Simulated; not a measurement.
A crystal relaxed with r2SCAN+rVV10 has space group P-3m1 (No. 164) and a = 4.230 Å, c = 5.734 Å.

```tsv
atom	site	x	y	z
Xx	1a	0.0000	0.0000	0.0000
Cl	2d	0.3333	0.6667	0.2596
```

With r2SCAN the valence top lies at H and the conduction bottom at A, 2.29 eV higher; the smallest vertical gap, at A, is 2.79 eV. HSE06 gives an indirect gap of 2.85 eV, from H to A; the least direct gap is 3.37 eV at A. Meshes: r2SCAN 12×12×4, HSE06 6×6×4. r2SCAN's ε∞ is 4.7 along x and y, 3.3 along z.

Question: Which element is Xx?
A. Ti
B. Pb
C. Sn
D. Ge

Answer: C. Xx is Sn: SnCl2, CdI2 type. Sn is surrounded by 6 Cl at 2.86 Å; Cl is surrounded by 3 Sn at 2.86 Å.

Simulation only: spin-unpolarised, and no claim that this is the phase found in nature.

The runs are scalar-relativistic, without spin-orbit coupling.

The meshes of the hybrids are coarse, so their gaps aren't converged to the digits shown.

Run times: 8 timed runs behind this (inputs of 3 atoms) took 3.6 s to 1.9 min of wall time each (median 27 s), on 2 threads of Arm Neoverse V1. The hosts were shared, so the times are rough. The program was a development build.
